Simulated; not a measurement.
# How an unstable Cd3W structure lowers its energy

Method: DFT PBE, scalar-relativistic, plane waves, PAW. Settings: cutoff 420 eV, Γ-centred meshes no coarser than 0.19 Å⁻¹ for metals and 0.3 Å⁻¹ for insulators (2π included), Gaussian smearing.

The start was the A15 type (Pm-3n, No. 223), relaxed within its symmetry. A cell of 8 atoms (1 times the primitive one) was then disturbed at random, relaxed without symmetry and relaxed once more on a fine mesh. For metals, differences of a few meV/atom aren't resolved. Spin–orbit coupling is left out.

Before:

```
Cd W
1.0
     5.45267    0.00000    0.00000
     0.00000    5.45267    0.00000
     0.00000    0.00000    5.45267
Cd W
6 2
Direct
  0.00000 0.50000 0.25000
  0.00000 0.50000 0.75000
  0.25000 0.00000 0.50000
  0.75000 0.00000 0.50000
  0.50000 0.75000 0.00000
  0.50000 0.25000 0.00000
  0.00000 0.00000 0.00000
  0.50000 0.50000 0.50000
```

After:

```
Cd W
1.0
     3.64538    2.10466    3.50269
    -3.64538    2.10466    3.50269
     0.00000   -4.20932    3.50269
Cd W
6 2
Direct
  0.51101 0.75000 0.98899
  0.48899 0.25000 0.01101
  0.75000 0.98899 0.51101
  0.25000 0.01101 0.48899
  0.98899 0.51101 0.75000
  0.01101 0.48899 0.25000
  0.50000 0.50000 0.50000
  0.00000 0.00000 0.00000
```

Is this a distortion of the same structure or a reconstruction, and what lowers the energy?

A distortion: the Cd–W network is kept, and Pm-3n (No. 223) becomes R-3c (No. 167). Each Cd has on average 8 Cd contacts in place of 10, shorter on average (3.22 → 3.11 Å).

What does it gain?

16 meV/atom, with the volume going from 20.26 to 20.16 Å³/atom. Against the elements the energy goes from 0.93 to 0.92 eV/atom, so the compound stays hypothetical.

Cost: 4 runs of about 14 core-minutes in all, on Arm Neoverse V1 (shared hosts).